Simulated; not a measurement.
Level of theory: DFT PBE, scalar-relativistic, plane waves, PAW. All cells share a 420 eV cutoff and Γ-centred k meshes spaced at most about 0.3 Å⁻¹ (about 0.25 or finer for metals, 2π included). No spin polarisation.

Each guess is relaxed in cell and atoms at zero pressure, on a coarse mesh first where it starts far from rest and then on a converged one. The steps can't lower the symmetry of the start, but it can rise. Energies are static (0 K, no zero-point motion).

Two unrelaxed guesses for Si₃Sn:

A.

```
CELL_PARAMETERS angstrom
2.96954 0.00000 0.00000
-1.48477 2.57170 0.00000
0.00000 0.00000 9.64540
ATOMIC_POSITIONS crystal
Si 0.33333 0.66667 0.75000
Si 0.33333 0.66667 0.25000
Si 0.66667 0.33333 0.50000
Sn 0.66667 0.33333 0.00000
```

B.

```
CELL_PARAMETERS angstrom
4.19189 0.00000 0.00000
0.00000 4.19189 0.00000
0.00000 0.00000 4.19189
ATOMIC_POSITIONS crystal
Si 0.50000 0.00000 0.50000
Si 0.00000 0.50000 0.50000
Si 0.50000 0.50000 0.00000
Sn 0.00000 0.00000 0.00000
```

Question: Where do they end, and which end is lower?

Answer: A ends lower, by 258 meV/atom. A: P-6m2 at 18.4 Å³/atom → P-6m2 at 19.7 Å³/atom; B: Pm-3m at 18.4 Å³/atom → Pm-3m (Cu3Au (L1_2) type) at 18.6 Å³/atom. Counting Si atoms around Sn (those within 1.25 times the shortest such distance or 1.15 times the sum of covalent radii; a plus sign parts nearer from farther groups; the shortest distance is added where it is long for a bond), the end of A has Sn 6+2 from 3.0 Å and the end of B has Sn 12 from 3.0 Å. End of A. Conventional cell: a = 3.569 Å, c = 7.139 Å. Around Si on a site of symmetry 3m lie 3 Si at 2.49 Å, 1 Si at 2.79 Å and 3 Sn at 3.00 Å; Si on a site of symmetry -6m2 is surrounded by 6 Si at 2.49 Å, 6 Si at 3.57 Å and 2 Sn at 3.57 Å; around Sn lie 6 Si at 3.00 Å, 6 Sn at 3.57 Å and 2 Si at 3.57 Å. End of B. Conventional cell: a = 4.204 Å. Si is surrounded by 4 Sn at 2.97 Å and 8 Si at 2.97 Å; Sn has 12 Si at 2.97 Å.

Ends held by symmetry can be saddle points. Neither end is the lowest form computed: that has space group P4/nmm (No. 129) and lies 18 meV/atom below the better end. Even the lowest of the cells shown lies +0.37 eV/atom against the elements. Some structure types and database cells were kept out of the candidates from the start, so a known form may be missing.
